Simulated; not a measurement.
Input

```yaml
crystal:
  lattice:
    - [6.009480767, 0.0, 0.0]
    - [0.0, 6.009480767, 0.0]
    - [0.0, 0.0, 6.009480767]
  atoms:
    - { symbol: Sn, position: [1.0, 0.0, 1.0] }
    - { symbol: Sn, position: [0.5, 0.5, 0.5] }
    - { symbol: Sn, position: [0.25, 0.0, 0.5] }
    - { symbol: Sn, position: [0.75, 0.0, 0.5] }
    - { symbol: Sn, position: [0.5, 0.25, 0.0] }
    - { symbol: Sn, position: [0.5, 0.75, 0.0] }
    - { symbol: Sn, position: [1.0, 0.5, 0.25] }
    - { symbol: Sn, position: [1.0, 0.5, 0.75] }
hamiltonian:
  xc: pbesol
  pseudopotentials:
    kind: paw
    paw:
      Sn: "pseudopotentials/Sn.paw"
basis:
  ecutwfc: 420
  fft_grid_basis: typed
kpoints:
  mp_grid: { grid: [6, 6, 6], shift: [0, 0, 0] }
magnetization:
  spin_polarized: false
scf:
  occupations: { method: fermi_dirac, width: 0.1 }
output:
  write_density: true
  write_potential: true
  elf: true
  volumetric_format: npy
```

Output

```
Warning: the record states the generating functional pbe (its physics header spells it `PBE`), which answers neither for hamiltonian.xc's functional nor for the pbesol family's — results may be inconsistent (PPs are generated against a specific XC)
Engine: dft, aarch64-unknown-linux-gnu
Pseudopotentials: kind: paw
Pseudopotential: Sn, paw, valence charge 14, recommended cutoff 420 eV (normal) 
Functional definition: PBEsol
  exchange = pbesol_x
  correlation = pbesol_c
Crystal: 8 atoms, lattice volume = 217.026 Å³
Basis set: ecut = 420 eV, 4169 PW (Γ)
Bands: 68, of which v1, the nominal top of the filled ones, is band 56 counted from 1 (55 counted from 0)
Symmetry: 48 space group operations
Space group: Pm-3n (ITA 223), of the structure as read, at distance tolerance 6.0e-5 Å
k-points: 20 of 216
Non-local potential: Sn, projectors of the file, l = 0: 2, l = 1: 2, l = 2: 2, l = 3: 2
PAW form: soft (Blöchl's): semilocal exchange-correlation on the pseudo side does not see the compensation charge
PAW frozen core: Sn, regenerated for the run's functional, and the local potential with it (the file was generated under x = pbe(κ = 0.804, μ = 0.2195149727645171), c = pbe(β = 0.06672455060314922))
PAW one-centre angular grid: Sn, 590 points (default); XC on 64 Gauss nodes
Initial density: superposition of atomic densities (neutral atoms: chi_scale 0, normalization atom), corrected by the library's trained network
Initial wavefunctions: pseudopotential atomic-orbital guess
Functional: x = pbesol(κ = 0.804, μ = 0.12345679012345678), c = pbesol(β = 0.046)
SCF iter   1: F=—  HF=-47597.585557 eV  |F-HF|=—  |Δ(HF+E_count)|=         —  Δρ=2.75e-3  dr2=8.34e-3  ethr=1.77e-3  ⟨swp⟩=7.5  Hψ=5871  notcnv=0  defer=2
SCF iter   2: F=—  HF=-47597.579394 eV  |F-HF|=—  |Δ(HF+E_count)|=   6.16e-3  Δρ=1.45e-3  dr2=2.36e-3  ethr=7.44e-6  ⟨swp⟩=2.0  Hψ=2663  notcnv=0  defer=2
SCF iter   3: F=—  HF=-47597.578515 eV  |F-HF|=—  |Δ(HF+E_count)|=   8.79e-4  Δρ=1.62e-4  dr2=4.79e-5  ethr=2.11e-6  ⟨swp⟩=2.0  Hψ=2456  notcnv=0  defer=2
SCF iter   4: F=—  HF=-47597.578475 eV  |F-HF|=—  |Δ(HF+E_count)|=   4.02e-5  Δρ=1.51e-4  dr2=2.99e-5  ethr=4.28e-8  ⟨swp⟩=2.0  Hψ=2472  notcnv=0  defer=2
SCF iter   5: F=—  HF=-47597.578459 eV  |F-HF|=—  |Δ(HF+E_count)|=   1.58e-5  Δρ=4.99e-5  dr2=3.85e-6  ethr=2.67e-8  ⟨swp⟩=2.0  Hψ=2111  notcnv=0  defer=2
SCF iter   6: F=—  HF=-47597.578457 eV  |F-HF|=—  |Δ(HF+E_count)|=   1.66e-6  Δρ=7.51e-6  dr2=1.38e-7  ethr=3.44e-9  ⟨swp⟩=2.0  Hψ=2469  notcnv=0  defer=2
SCF iter   7: F=-47597.578457 eV  HF=-47597.578457 eV  |F-HF|=2.20e-9  |Δ(HF+E_count)|=   5.67e-8  Δρ=1.45e-6  dr2=7.50e-9  ethr=8.93e-11  ⟨swp⟩=5.5  Hψ=3374  notcnv=0
SCF 1 converged in 7 iterations: F = -47597.578457 eV  dr2 = 7.50e-9
SCF converged after 7 iterations
Free energy (F): -47597.578457 eV
Harris-Foulkes:  -47597.578457 eV  (|F-HF|=2.20e-9)
Internal energy: -47597.421556 eV  (E = F + TS)
E sigma→0 (E₀):  -47597.500007 eV
Entropy (-TS):   -0.156901 eV (-19.613 meV/atom)
Fermi energy:    10.769819 eV
--- Per-component energies (eV) ---
  E_band       = -655.344713
  E_kinetic    = 1492.266177
  E_local      = -6638.895884  (includes V_loc(G=0)·N_el)
  E_nonlocal   = -247.343668
  E_hartree    = 4166.029597
  E_xc         = -3038.414863
  E_vxc        = -779.540120  (∫ρ·V_xc dr)
  E_paw        = -32506.205227  (= ΣΔE_a)
  E_vpaw       = -2813.887963  (= ΣTr[D̂ρ^β])
  E_aug_tail   = -0.000004  (compensation charges beyond the density's cutoff)
  E_ewald      = -10827.136403
  E_core_change = 2.278718  (= ΣΔE_core)
  E_smearing   = -0.156901  (= −TS)
  E_closure    = -0.000000  (closes the sum)
  Σ components = -47597.578457   (vs F -47597.578457, Δ=0.00e0)
--- Band table (eV; the first three rows and the last of 20) ---
  k-point 0: bands = ["-10.8963", "-10.8884", "-10.8884", "-10.7658", "-10.7658", "-10.7658", "-10.7304", "-10.7304", "-10.7212", "-10.7212", "-10.7212", "-10.7097", "-10.6908", "-10.6908", "-10.6908", "-10.6800", "-10.6549", "-10.6549", "-10.6549", "-10.6329", "-10.6329", "-10.6329", "-10.6308", "-10.6308", "-10.6255", "-10.6255", "-10.6255", "-10.5985", "-10.5985", "-10.5464", "-10.5464", "-10.5464", "-10.5461", "-10.5461", "-10.5437", "-10.5437", "-10.5437", "-10.4856", "-10.4856", "-10.4856", "-0.4191", "3.1236", "3.1236", "3.3597", "4.6890", "4.6890", "4.6890", "6.2957", "7.7972", "7.7972", "8.0754", "8.0754", "8.0754", "9.2051", "9.2051", "9.2051", "10.3638", "10.3638", "10.3638", "10.6151", "13.1996", "13.1996", "13.1996", "13.6741", "13.6741", "13.6741", "15.9726", "15.9726"]
  k-point 1: bands = ["-10.8936", "-10.8885", "-10.8642", "-10.7708", "-10.7608", "-10.7608", "-10.7338", "-10.7269", "-10.7218", "-10.7216", "-10.7216", "-10.7082", "-10.6913", "-10.6907", "-10.6907", "-10.6784", "-10.6629", "-10.6619", "-10.6619", "-10.6356", "-10.6340", "-10.6324", "-10.6324", "-10.6296", "-10.6221", "-10.6176", "-10.6176", "-10.5936", "-10.5908", "-10.5517", "-10.5517", "-10.5493", "-10.5481", "-10.5481", "-10.5461", "-10.5437", "-10.5433", "-10.5129", "-10.4825", "-10.4825", "-0.2995", "2.4738", "3.2284", "3.3896", "4.7901", "4.7901", "5.2218", "5.9360", "7.1714", "7.6607", "7.7544", "7.7544", "8.9164", "8.9164", "9.1594", "10.0452", "10.4387", "10.4773", "11.1932", "11.1932", "12.3150", "12.3150", "12.8074", "14.1766", "14.5651", "14.7897", "14.7897", "16.0571"]
  k-point 2: bands = ["-10.8919", "-10.8891", "-10.7937", "-10.7757", "-10.7517", "-10.7517", "-10.7493", "-10.7221", "-10.7221", "-10.7180", "-10.7125", "-10.7040", "-10.6934", "-10.6883", "-10.6883", "-10.6809", "-10.6783", "-10.6617", "-10.6617", "-10.6456", "-10.6456", "-10.6403", "-10.6374", "-10.6259", "-10.6203", "-10.6012", "-10.6012", "-10.5881", "-10.5828", "-10.5708", "-10.5636", "-10.5636", "-10.5573", "-10.5569", "-10.5569", "-10.5454", "-10.5441", "-10.5419", "-10.4767", "-10.4767", "0.0595", "1.4807", "3.5298", "3.6794", "4.9599", "5.0553", "5.0553", "5.1854", "7.0263", "7.0263", "7.8528", "8.1280", "8.9885", "8.9885", "9.0948", "10.8132", "11.1950", "11.1950", "11.5475", "11.6068", "12.0611", "12.3058", "12.9058", "12.9058", "14.6806", "15.8178", "15.8178", "15.9133"]
  k-point 19: bands = ["-10.7265", "-10.7265", "-10.7265", "-10.7265", "-10.7249", "-10.7249", "-10.7249", "-10.7249", "-10.7249", "-10.7249", "-10.7029", "-10.7029", "-10.7029", "-10.7029", "-10.7029", "-10.7029", "-10.6539", "-10.6539", "-10.6539", "-10.6539", "-10.6539", "-10.6539", "-10.6539", "-10.6539", "-10.6498", "-10.6498", "-10.6498", "-10.6498", "-10.6498", "-10.6498", "-10.5516", "-10.5516", "-10.5516", "-10.5516", "-10.5516", "-10.5516", "-10.5425", "-10.5425", "-10.5425", "-10.5425", "2.7609", "2.7609", "2.7609", "2.7609", "2.7609", "2.7609", "2.8632", "2.8632", "10.8427", "10.8427", "10.8427", "10.8427", "10.8427", "10.8427", "11.3379", "11.3379", "12.4702", "12.4702", "12.4702", "12.4702", "12.4702", "12.4702", "12.4720", "12.4720", "12.4720", "12.4720", "12.9931", "12.9931"]
```

Command:

```sh
dft run input.yaml --threads 4 --pin off --max-ram 8192MiB --backend cpu --events-out ev --progress --plain --runs-dir out
```

On 4 threads of Arm Neoverse V1 (shared host) this took about 7.1 s of wall time and 27 s of CPU time, with 0.74 GiB at the peak.
